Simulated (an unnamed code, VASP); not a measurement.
Two plane-wave programs on MoSe2

```xyz
3
Lattice="3.7493 0.0000 0.0000 -1.8746 3.2470 0.0000 0.0000 0.0000 6.0484" Properties=species:S:1:pos:R:3 pbc="T T T"
Mo    0.0000    0.0000    0.0000
Se    0.0000    2.1646    1.5242
Se    1.8746    1.0823    4.5242
```

Measurements of this composition are mostly on another form, of space group No. 194.

Alike in both runs: task single point; functional PBE; k mesh 6 × 6 × 3; occupations gaussian, width 0.05 eV; collinear spin, zero start; Hubbard terms Mo d U = 3 eV.

```csv
,VASP,unnamed code
version,VASP 6.6.1,unnamed code
potentials or method,"VASP PAW PBE potentials, release 64 (Mo_sv, Se)",unnamed-code PAW
plane-wave cutoff (eV),520,420
valence electrons in the cell,26,46
```

|  | VASP | unnamed code | unnamed code less VASP |
| --- | --- | --- | --- |
| gap on the k mesh at the Fermi level (eV) | none | none | - |
| pressure (GPa) | -8.1 | -1.6 | +6.51 |
| largest component of the traceless stress (GPa) | 6.85 | 0.24 | -6.614 |
| rms of the force components (eV/Å) | 0.136 | 0.071 | -0.0660 |
| net moment per atom (μB) | 0.00 | 0.69 | +0.686 |
| size of the moment on the site where the two differ most (μB) | 0.00 | 2.14 | +2.139 |

The net moments differ so much that the two runs ended in different magnetic states, which moves the other rows too. Site moments also hang on the region over which each program counts them. The programs project onto different local orbitals, so the same U acts differently. Atom by atom the forces differ by 0.066 eV/Å (rms over components). A gap of «none» marks a metal or a gap that the smearing closes. The two sets of potentials don't hold the same shells in valence.

Caveats: this functional lacks dispersion, which binds the layers, so the pressure and a relaxed spacing across them are unreliable; the magnetic or orbital state may not be the lowest (unnamed code).

Cost of the runs:

- unnamed code: 6.2 s of wall time on 1 thread of an Intel Xeon at 2.3 GHz, started by `dft run input.yaml --threads 1 --pin off --max-ram 3584MiB --backend cpu --events-out ev --progress --plain --runs-dir out`.

Each time is that of a single run on a host shared with other jobs, which can slow it. A run may also have computed things that aren't shown. The unnamed code was a development build. These times show the scale of the cost.
